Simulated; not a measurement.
# PtI$_{2}$ (P4/mmm)

Theory: DFT PBE, scalar-relativistic, plane waves, PAW.

Plane waves to 420 eV, a k mesh through Γ of 10×10×4 on the computed 9-atom cell and Gaussian smearing (0.10 eV); no spin polarisation.

The structure is relaxed at this level of theory with its symmetry kept, and needn't be the ground state of this composition.

Space group P4/mmm (No. 123). a = 4.082 Å, b = 4.082 Å, c = 15.979 Å, α = 90.00°, β = 90.00°, γ = 90.00°
```
atom  site  symmetry       x       y       z
  Pt    2g       4mm  0.0000  0.0000  0.6784
  Pt    1d     4/mmm  0.5000  0.5000  0.5000
   I    1b     4/mmm  0.0000  0.0000  0.5000
   I    2h       4mm  0.5000  0.5000  0.3333
   I    2g       4mm  0.0000  0.0000  0.1570
   I    1c     4/mmm  0.5000  0.5000  0.0000
```

| Item | Value |
| --- | --- |
| Space group | P4/mmm (No. 123) |
| Volume per atom | 29.58 Å³ |
| Formation energy from the elements' standard states (uncorrected) | +0.216 eV/atom |
| Kohn–Sham band gap | none (metal) |
| Density of states at the Fermi level | 8.2 states/eV per cell |
| Orbital (Löwdin) character within 0.5 eV of the Fermi level | I 5p 71 %, Pt 5d 24 % |
| Bader charge by site (e) | Pt (2 in the cell) -0.18, Pt (1 in the cell) -0.17, I (1 in the cell) 0.20, I (2 in the cell) 0.25, I (2 in the cell) -0.01, I (1 in the cell) -0.12 |

Spin-orbit coupling is left out, which matters for the bands of heavy elements. The cell holds layers, chains or molecules and no dispersion correction was added, so their binding is poorly described.

The cell was found from a structure generator's guess, not taken from experiment. Löwdin shares on free-atom orbitals overweight diffuse shells.

Wall time of the runs with 9 atoms in the input, where recorded: PBE single point, 5.9 min; PBE cell relaxation, 10 min. They ran on one thread of Arm Neoverse V2. Launch command: `dft run input.yaml --threads 1 --pin off --max-ram 2560MiB --backend cpu --events-out ev --progress --plain --runs-dir out`. The times give a sense of scale, and aren't a controlled comparison. The hosts were shared, and the program was a development build.
